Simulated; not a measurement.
Theory: DFT PBE, scalar-relativistic, plane waves, PAW. All cells share a 420 eV cutoff and Γ-centred k meshes spaced about 0.3 Å⁻¹ or finer (0.25 for metals, 2π included). No spin polarisation in the final relaxations.

Each of these unrelaxed guesses is relaxed in cell and atoms within its symmetry. A guess keeps its type if space group and coordination stay and the shape of the cell changes little (axis ratios within about 15 %, angles within 6°); the volume may change.

1. Cd2O

```cif
data_structure
_symmetry_space_group_name_H-M 'R-3m:H'
_symmetry_Int_Tables_number 166
_cell_length_a 4.4680
_cell_length_b 4.4680
_cell_length_c 10.4413
_cell_angle_alpha 90.000
_cell_angle_beta 90.000
_cell_angle_gamma 120.000
_cell_volume 180.51
loop_
_atom_site_label
_atom_site_type_symbol
_atom_site_symmetry_multiplicity
_atom_site_Wyckoff_symbol
_atom_site_fract_x
_atom_site_fract_y
_atom_site_fract_z
_atom_site_occupancy
Cd1 Cd 6 c 0.33333 0.66667 0.78504 1
O1 O 3 b 0.33333 0.66667 0.16667 1
```

2. Be4TeSe3

```cif
data_structure
_symmetry_space_group_name_H-M 'P-43m'
_symmetry_Int_Tables_number 215
_cell_length_a 5.2100
_cell_length_b 5.2100
_cell_length_c 5.2100
_cell_angle_alpha 90.000
_cell_angle_beta 90.000
_cell_angle_gamma 90.000
_cell_volume 141.42
loop_
_atom_site_label
_atom_site_type_symbol
_atom_site_symmetry_multiplicity
_atom_site_Wyckoff_symbol
_atom_site_fract_x
_atom_site_fract_y
_atom_site_fract_z
_atom_site_occupancy
Be1 Be 4 e 0.76000 0.24000 0.76000 1
Te1 Te 1 a 0.00000 0.00000 0.00000 1
Se1 Se 3 c 0.50000 0.00000 0.50000 1
```

3. Be3CdO4

```cif
data_structure
_symmetry_space_group_name_H-M 'R3:H'
_symmetry_Int_Tables_number 146
_cell_length_a 5.8416
_cell_length_b 5.8416
_cell_length_c 7.1930
_cell_angle_alpha 90.000
_cell_angle_beta 90.000
_cell_angle_gamma 120.000
_cell_volume 212.57
loop_
_atom_site_label
_atom_site_type_symbol
_atom_site_symmetry_multiplicity
_atom_site_Wyckoff_symbol
_atom_site_fract_x
_atom_site_fract_y
_atom_site_fract_z
_atom_site_occupancy
Be1 Be 9 b 0.31950 0.90741 0.04631 1
Cd1 Cd 3 a 0.33333 0.66667 0.53382 1
O1 O 3 a 0.33333 0.66667 0.83761 1
O2 O 9 b 0.37050 0.44041 0.27433 1
```

4. ZnCd2SeS2

```cif
data_structure
_symmetry_space_group_name_H-M 'P3m1'
_symmetry_Int_Tables_number 156
_cell_length_a 3.9560
_cell_length_b 3.9560
_cell_length_c 9.6910
_cell_angle_alpha 90.000
_cell_angle_beta 90.000
_cell_angle_gamma 120.000
_cell_volume 131.34
loop_
_atom_site_label
_atom_site_type_symbol
_atom_site_symmetry_multiplicity
_atom_site_Wyckoff_symbol
_atom_site_fract_x
_atom_site_fract_y
_atom_site_fract_z
_atom_site_occupancy
Zn1 Zn 1 a 0.00000 0.00000 0.00000 1
Cd1 Cd 1 b 0.33333 0.66667 0.33333 1
Cd2 Cd 1 c 0.66667 0.33333 0.66667 1
Se1 Se 1 b 0.33333 0.66667 0.58333 1
S1 S 1 c 0.66667 0.33333 0.91667 1
S2 S 1 a 0.00000 0.00000 0.25000 1
```

5. Be4TeSe3

```cif
data_structure
_symmetry_space_group_name_H-M 'R3m:H'
_symmetry_Int_Tables_number 160
_cell_length_a 3.6900
_cell_length_b 3.6900
_cell_length_c 36.1000
_cell_angle_alpha 90.000
_cell_angle_beta 90.000
_cell_angle_gamma 120.000
_cell_volume 425.69
loop_
_atom_site_label
_atom_site_type_symbol
_atom_site_symmetry_multiplicity
_atom_site_Wyckoff_symbol
_atom_site_fract_x
_atom_site_fract_y
_atom_site_fract_z
_atom_site_occupancy
Be1 Be 3 a 0.00000 0.00000 0.06450 1
Be2 Be 3 a 0.66667 0.33333 0.14583 1
Be3 Be 3 a 0.00000 0.00000 0.31250 1
Be4 Be 3 a 0.33333 0.66667 0.22917 1
Te1 Te 3 a 0.00000 0.00000 0.00000 1
Se1 Se 3 a 0.66667 0.33333 0.08333 1
Se2 Se 3 a 0.00000 0.00000 0.25000 1
Se3 Se 3 a 0.33333 0.66667 0.16667 1
```

**Question.** Which keep their type?

**Answer.** Guesses 2, 4 and 5 keep their type.

| guess | kept | start group | end group | V start (Å³/atom) | V end | b/a and c/a, end over start | nearest neighbours start | nearest neighbours end |
| --- | --- | --- | --- | --- | --- | --- | --- | --- |
| 1 | no | R-3m | R-3m | 20.1 | 18.3 | 1.00, 2.08 | Cd 7, O 6 | Cd 4, O 6 |
| 2 | yes | P-43m | P-43m | 17.7 | 18.7 | 1.00, 1.00 | Be 4, Se 4, Te 4 | Be 4, Se 4, Te 4 |
| 3 | no | R3 | R3 | 8.9 | 11.8 | 1.00, 0.90 | Be 7, Cd 7, O 7 | Be 3, Cd 6, O 2/3 |
| 4 | yes | P3m1 | P3m1 | 21.9 | 25.2 | 1.00, 1.01 | Cd 4, S 4, Se 4, Zn 4 | Cd 4, S 4, Se 4, Zn 4 |
| 5 | yes | R3m | R3m | 17.7 | 18.7 | 1.00, 1.00 | Be 4, Se 4, Te 4 | Be 4, Se 4, Te 4 |

Neighbours count within 15 % of an atom's shortest distance; end groups are read at 0.02 Å (0.05 Å in metals).

Spin–orbit coupling, which can matter for Te, is left out. Cells relaxed within their symmetry can be saddle points.

In counts of neighbours, a slash parts the counts of unlike sites.

Time and hardware: 10 of the runs behind this (inputs of 3 to 8 atoms; 1 unconverged or failed) lasted 12 s to 7.2 min of wall time each (median 26 s), on one thread of Intel Xeon 6975P-C (Granite Rapids) or Intel Xeon Platinum 8488C (Sapphire Rapids). Launch command: `dft run input.yaml --threads 1 --pin off --max-ram 2560MiB --backend cpu --events-out ev --progress --plain --runs-dir out`. The hosts were shared, and the program was a development build.
